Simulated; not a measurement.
O started midway between two neighbours in wurtzite ZnO, 97 atoms, charge 0

Theory: DFT, PBEsol, PAW, plane waves.

Command:

```sh
dft run in.yaml --threads 8 --pin off --max-ram 118750MiB --runs-dir r --events-out ev --progress --plain --backend cuda --devices 0, --max-vram 170GiB
```

The input less its lattice and atoms:

```yaml
crystal:
  symmetry: { detect: false }
kpoints:
  mp_grid: { grid: [1, 1, 1], shift: [0.25, 0.25, 0.25] }
hamiltonian:
  xc: pbesol
scf:
  occupations: { method: fermi_dirac, width: 0.01 }
relax:
  f_tol: 0.03
  max_steps: 80
  escape_saddle: false
  adjacent_minimum: "off"
output:
  forces: true
  eigenvalues: true
  populations: true
```

Start:

```
Zn O
1.0
     9.68977    0.00000    0.00000
     0.00000   11.18878    0.00000
     0.00000    0.00000   10.42904
Zn O
48 49
Direct
  0.16414 0.08449 0.24949
  0.16694 0.08231 0.75028
  0.99784 0.33131 0.25018
  0.00384 0.33228 0.74897
  0.49970 0.08348 0.24817
  0.49944 0.08285 0.74783
  0.33332 0.33687 0.24915
  0.33625 0.33585 0.74983
  0.16805 0.58386 0.24766
  0.16533 0.58482 0.75421
  0.99971 0.83335 0.25030
  0.99904 0.83800 0.74742
  0.83444 0.08453 0.24874
  0.83087 0.08676 0.74920
  0.66823 0.33177 0.24883
  0.66713 0.33593 0.74949
  0.50167 0.58056 0.25068
  0.49779 0.58455 0.75191
  0.33359 0.83420 0.24921
  0.33786 0.83053 0.75004
  0.82959 0.58307 0.24969
  0.83295 0.58581 0.75110
  0.66750 0.83475 0.25014
  0.66700 0.83401 0.74877
  0.00130 0.16831 0.50062
  0.99672 0.16391 0.99974
  0.33039 0.16603 0.49653
  0.33712 0.16700 0.00047
  0.16561 0.41866 0.50137
  0.16089 0.41445 0.99865
  0.00079 0.66445 0.49634
  0.00070 0.66658 0.99805
  0.66842 0.16670 0.49914
  0.66625 0.16774 0.00084
  0.50211 0.37840 0.51490
  0.50035 0.41715 0.00123
  0.33100 0.66706 0.49722
  0.33114 0.66701 0.99732
  0.16981 0.91399 0.49847
  0.16561 0.91464 0.99956
  0.83234 0.41549 0.50118
  0.82850 0.41686 0.00191
  0.66597 0.66625 0.49761
  0.66297 0.66610 0.99838
  0.49743 0.91448 0.49584
  0.49762 0.91668 0.00097
  0.83548 0.91416 0.49989
  0.83353 0.91552 0.99730
  0.99924 0.16476 0.18800
  0.00189 0.16907 0.69015
  0.33386 0.16441 0.18676
  0.33439 0.16541 0.68934
  0.17085 0.41970 0.19080
  0.16769 0.41566 0.68751
  0.00312 0.66523 0.18930
  0.99789 0.66300 0.68805
  0.66316 0.16735 0.18603
  0.66733 0.16379 0.68981
  0.50022 0.41489 0.18895
  0.50327 0.41667 0.68756
  0.33284 0.66438 0.18570
  0.33344 0.66943 0.69205
  0.16673 0.91780 0.18980
  0.16895 0.91717 0.69051
  0.83400 0.41782 0.18888
  0.83163 0.41530 0.68862
  0.66829 0.66526 0.18885
  0.66811 0.66306 0.68906
  0.49734 0.91296 0.18811
  0.50001 0.91416 0.69063
  0.83494 0.91664 0.18615
  0.83727 0.91524 0.68794
  0.16958 0.08150 0.44185
  0.16311 0.08259 0.93904
  0.00091 0.33219 0.43598
  0.99791 0.33285 0.93717
  0.49902 0.08455 0.43961
  0.50032 0.08372 0.94251
  0.33453 0.33311 0.43838
  0.33416 0.33223 0.93992
  0.16582 0.58256 0.44097
  0.16449 0.58045 0.93749
  0.99501 0.83362 0.44104
  0.99761 0.83400 0.94337
  0.83321 0.08157 0.43627
  0.83200 0.08715 0.94080
  0.66763 0.33627 0.44085
  0.66701 0.33388 0.93756
  0.49838 0.62605 0.42171
  0.50115 0.58368 0.93779
  0.33356 0.83134 0.43763
  0.33506 0.83573 0.93654
  0.83068 0.58217 0.44087
  0.83303 0.58502 0.93993
  0.66739 0.83432 0.43651
  0.66512 0.83470 0.93685
  0.50442 0.50140 0.46729
```

Steps:

```
 step  energy less the first (eV)  largest force component (eV/Å)
start                       0.000                          15.018
    1                      -2.605                           7.072
    2                      -3.905                           2.662
    3                      -4.286                           0.959
    4                      -4.537                           0.637
    5                      -4.760                           0.574
    6                      -4.864                           0.410
    7                      -4.913                           0.139
    8                      -4.918                           0.015
```

End:

```
Zn O
1.0
     9.68977    0.00000    0.00000
     0.00000   11.18878    0.00000
     0.00000    0.00000   10.42904
Zn O
48 49
Cartesian
  1.6071 0.9325 2.5994
  1.6060 0.9232 7.8348
  0.0100 3.7252 2.6168
  0.0069 3.7262 7.8179
  4.8438 0.9119 2.6145
  4.8418 0.9182 7.8241
  3.2505 3.7291 2.5956
  3.1989 3.6811 7.8538
  1.6256 6.5278 2.5900
  1.6198 6.4983 7.8087
  9.6871 9.3138 2.6031
  9.6861 9.3081 7.8314
  8.0794 0.9191 2.6022
  8.0917 0.9164 7.8399
  6.4618 3.7067 2.5970
  6.5101 3.6776 7.8538
  4.8192 6.5245 2.3108
  4.8715 6.4949 7.6820
  3.2093 9.3094 2.5920
  3.2272 9.3396 7.8070
  8.0703 6.5203 2.5847
  8.1237 6.4913 7.8579
  6.4475 9.2845 2.5991
  6.4631 9.3642 7.8572
  9.6725 1.8892 5.2238
  9.6895 1.8609 0.0020
  3.2190 1.8241 5.2109
  3.2284 1.8430 0.0179
  1.6308 4.6583 5.1982
  1.6115 4.6530 0.0114
  9.6758 7.4674 5.2192
  0.0121 7.4497 0.0086
  6.4789 1.7850 5.2253
  6.4594 1.8336 0.0112
  4.8770 4.3757 5.3273
  4.8521 4.6419 10.3476
  2.9826 7.6150 5.2539
  3.2229 7.4584 10.3149
  1.5451 10.3210 5.2228
  1.6070 10.2481 10.4287
  8.0644 4.6567 5.1959
  8.0877 4.6399 0.0229
  6.6815 7.5568 5.3408
  6.4643 7.4484 10.3417
  4.8253 10.2253 5.1999
  4.8326 10.2503 0.0162
  8.0747 10.2599 5.2191
  8.0798 10.2439 0.0232
  9.6838 1.8662 1.9726
  9.6895 1.8610 7.1963
  3.2341 1.8529 1.9886
  3.2229 1.8319 7.1846
  1.6263 4.6538 1.9830
  1.6263 4.6414 7.1742
  9.6886 7.4553 1.9725
  0.0156 7.4512 7.1886
  6.4573 1.8364 1.9795
  6.4712 1.8244 7.1968
  4.8620 4.6233 1.9117
  4.8538 4.5547 7.2932
  3.1651 7.4934 1.8487
  3.2186 7.4669 7.1770
  1.5970 10.2628 1.9678
  1.5980 10.2542 7.1913
  8.0794 4.6458 1.9906
  8.0794 4.6489 7.1769
  6.4826 7.4507 1.9003
  6.5376 7.4928 7.3040
  4.8377 10.2362 1.9871
  4.8485 10.2463 7.1747
  8.0640 10.2401 1.9916
  8.0854 10.2525 7.1899
  1.5851 0.9684 4.5704
  1.6113 0.9254 9.8032
  0.0060 3.7355 4.5853
  0.0055 3.7193 9.7911
  4.8432 0.9101 4.5878
  4.8402 0.9218 9.7974
  3.2360 3.6973 4.5754
  3.2119 3.7026 9.8176
  1.5387 6.5070 4.5595
  1.5997 6.5005 9.7699
  9.6738 9.3219 4.5790
  9.6848 9.3108 9.8004
  8.0990 0.9110 4.5746
  8.0813 0.9151 9.8084
  6.5102 3.6288 4.5679
  6.4884 3.6963 9.8173
  4.3743 6.8547 4.1578
  4.8440 6.5113 9.7209
  3.1523 9.4325 4.5627
  3.2240 9.3437 9.7698
  8.1195 6.5094 4.5537
  8.0984 6.4969 9.8179
  6.4610 9.3190 4.5816
  6.4551 9.3412 9.8198
  5.2523 6.2640 5.1632
```

The run converged.

Time: 9.4 s of wall time on one NVIDIA GB200 with 8 processor threads, on a host shared with other runs; peak host memory 2 GiB.

Q: How much energy did the relaxation gain, and which atom moved most?

A: 4.92 eV in 8 steps, from a start with small random displacements (neighbours that lie too close to an added atom are first pushed off); atom 97 (O) moved 0.80 Å, the median atom 0.05 Å (drift of the whole cell removed).

The one k point has no symmetry partners, which can distort the end along one axis.
